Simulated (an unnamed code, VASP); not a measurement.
# Fe in VASP and in the unnamed code

The input INCAR:

```
PREC     = Accurate       # precision mode
ENCUT    = 520            # plane-wave cutoff, eV
EDIFF    = 1E-6           # SCF threshold, eV
ISMEAR   = -1             # smearing method
SIGMA    = 0.1            # smearing width, eV
LREAL    = False          # projectors in reciprocal space
LASPH    = True           # aspherical terms in the spheres
NELM     = 100            # most SCF steps
ALGO     = Normal         # electronic algorithm
ISIF     = 2              # what is computed and relaxed
LWAVE    = False          # write WAVECAR
LCHARG   = False          # write CHGCAR
GGA      = PE             # functional
NBANDS   = 24             # bands
```

Contents of KPOINTS:

```
regular mesh
0
Gamma
  17 17 5
```

File POSCAR:

```
Fe
1.0
    2.5453869589      0.0000000000      0.0000000000
   -1.2726934795      2.2043697688      0.0000000000
    0.0000000000      0.0000000000      8.1931231552
Fe
4
Direct
    1.0000000000      1.0000000000      0.0000000000
    0.0000000000      0.0000000000      0.5000000000
    0.3333333333      0.6666666667      0.2500000000
    0.6666666667      0.3333333333      0.7500000000
```

Input for the unnamed code:

```yaml
crystal:
  lattice:
    - [2.5453869589, 0.0, 0.0]
    - [-1.2726934795, 2.2043697688, 0.0]
    - [0.0, 0.0, 8.1931231552]
  atoms:
    - { symbol: Fe, position: [1.0, 1.0, 0.0] }
    - { symbol: Fe, position: [0.0, 0.0, 0.5] }
    - { symbol: Fe, position: [0.3333333333, 0.6666666667, 0.25] }
    - { symbol: Fe, position: [0.6666666667, 0.3333333333, 0.75] }
hamiltonian:
  xc: pbe
  pseudopotentials:
    kind: paw
    paw:
      Fe: "pseudopotentials/Fe.paw"
basis:
  ecutwfc: 420
  fft_grid_basis: typed
kpoints:
  mp_grid: { grid: [17, 17, 5], shift: [0, 0, 0] }
magnetization:
  spin_polarized: false
scf:
  occupations: { method: fermi_dirac, width: 0.1 }
  lower_state_search: "off"
output:
  stress: true
```

Alike in both runs: task single point; functional PBE; k mesh 17 × 17 × 5; occupations fermi-dirac, width 0.1 eV; no spin polarisation.

```csv
,VASP,unnamed code
version,VASP 6.6.1,unnamed code
potentials or method,"VASP PAW PBE potentials, release 64 (Fe)","plane waves (420 eV) with PAW, scalar-relativistic"
plane-wave cutoff (eV),520,420
valence electrons in the cell,32,64
```

|  | VASP | unnamed code | unnamed code less VASP |
| --- | --- | --- | --- |
| pressure (GPa) | -25.0 | -24.8 | +0.20 |
| largest component of the traceless stress (GPa) | 0.35 | 0.30 | -0.043 |

The two sets of potentials don't hold the same shells in valence.

Caveats: so large a pressure means that the cell lies far from this level's equilibrium, or that cutoff or potentials fall short (VASP); the run has no spin polarisation. Spin polarisation is off, so any magnetic state and its effect on volume and gap are missing.

Time and hardware:

- unnamed code: 15 s of wall time on 1 thread of an Intel Xeon Platinum 8259CL (Skylake/Cascade Lake), started by `dft run input.yaml --threads 1 --pin off --max-ram 3584MiB --backend cpu --events-out ev --progress --plain --runs-dir out`.

Each run was timed once on a host shared with other jobs, which can slow it. A run may also have computed things that aren't shown. The unnamed code was a development build.
